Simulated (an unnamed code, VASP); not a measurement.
Two plane-wave programs on CsI

```xyz
4
Lattice="6.2783 0.0000 0.0000 -3.1391 5.7463 0.0000 0.0000 0.0000 7.7314" Properties=species:S:1:pos:R:3 pbc="T T T"
Cs    0.0000    3.8856    1.9329
Cs    3.1391    1.8607    5.7986
I     3.1391    1.8711    1.9329
I     0.0000    3.8752    5.7986
```

Change from the starting cell: uniaxial_x strain -5.4%.

Alike in both runs: task single point; functional PBE; k mesh 6 × 6 × 4; occupations fermi-dirac, width 0.02 eV; no spin polarisation.

```csv
,VASP,unnamed code
version,VASP 6.6.1,unnamed code
potentials or method,"VASP PAW PBE potentials, release 64 (Cs_sv, I)","plane waves, PAW"
plane-wave cutoff (eV),520,420
valence electrons in the cell,32,52
```

VASP gave:

```
gap on the k mesh at the Fermi level (eV)       : 3.81
pressure (GPa)                                  : 0.5
largest component of the traceless stress (GPa) : 0.23
```

**Question.** Which values does the unnamed code return?

**Answer.** gap on the k mesh at the Fermi level (eV): 3.82; pressure (GPa): 0.5; largest component of the traceless stress (GPa): 0.23.

With one functional, cell and mesh, what is left measures potentials, basis and numerics. The two sets of potentials don't hold the same shells in valence.

Caveats: spin-orbit coupling is left out, which moves the levels of the heavy elements. A k mesh can miss the band edges.

How long it took:

|  | VASP | unnamed code |
| --- | --- | --- |
| wall time | not given | 15 s |
| run on | 1 core | 4 threads |
| processor | Intel Xeon Platinum 8259CL (Skylake/Cascade Lake) | not recorded |
| launch command | `mpirun -np 1 vasp_std > vasp.out` | `dft run input.yaml --threads 4 --pin off --max-ram 3686MiB --backend cpu --events-out ev --progress --plain --runs-dir out` |

Each time is that of a single run on a shared host, so it is rough. A time includes anything else that the run computed. The unnamed code was a development build. These times show the scale of the cost.
